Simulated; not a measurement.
The elements of this relaxed trial crystal are hidden behind letters.

```
lattice vectors (Å)
  -1.6683    1.6683    3.9913
   1.6683   -1.6683    3.9913
   1.6683    1.6683   -3.9913
fractional positions
X 0.5000 0.5000 0.0000
Z 0.2500 0.7500 0.5000
Z 0.1353 0.1353 0.0000
Z 0.8647 0.8647 0.0000
Z 0.7500 0.2500 0.5000
```

Level of theory: DFT PBE, scalar-relativistic, plane waves, PAW, and for the lanthanide a 4f-in-core norm-conserving potential. Settings of the last relaxation (5-atom cell): 770 eV, 14×14×14 k points, Gaussian smearing of 0.10 eV, no spin polarisation.

```
Space group                                 : I4/mmm (No. 139)
Conventional cell                           : a = 3.337 Å, c = 7.983 Å
Volume per atom                             : 8.89 Å³
Density                                     : 7.87 g/cm³
Formation energy                            : −0.08 eV/atom
Gap on the 14×14×14 mesh of the 5-atom cell : 0 eV (a metal)
```

Energies are uncorrected and count from the elements' standard states at the same level.

Problem. X is a lanthanide and Z is a p-block element of period 2. Which elements are they?

Solution. X = Er, Z = B, so the formula is ErB4. Density times volume gives a mean mass of 7.87 × 8.89/1.6605 = 42.1 u per atom, and this set has 42.1 u. Er is surrounded by 16 B at 2.59–2.60 Å and 2 B at 2.91 Å; B on a site of symmetry -4m2 is surrounded by 4 B at 1.90 Å, 4 B at 2.36 Å and 4 Er at 2.60 Å; around B on a site of symmetry 4mm lie 4 B at 1.90 Å, 1 B at 2.16 Å, 4 Er at 2.59 Å and 1 Er at 2.91 Å. Other sets within the hints have nearly the same mass, so mass alone doesn't settle it; this one was computed.

A structure relaxed within its symmetry needn't be a true minimum. Another cell of the same search, in Pmma, lies 190 meV/atom lower, so this cell isn't the stable form at this level.

The lanthanide is trivalent by construction, without f bands, f moments or other valences. The reference runs of the other elements, and any phases without the lanthanide, used 420 eV, which shifts energies against them by under 10 meV/atom. The lanthanide's reference is the lowest of its hcp, dhcp and fcc cells.

Timing: 4 of the runs behind this (inputs of 5 to 10 atoms; 1 unconverged or failed) lasted 17 to 99 s of wall time each, on one thread of Intel Xeon 6975P-C (Granite Rapids). Launch command: `dft run input.yaml --threads 1 --pin off --max-ram 2816MiB --backend cpu --events-out ev --progress --plain --runs-dir out`. The hosts were shared, so the times are rough. The program was a development build.
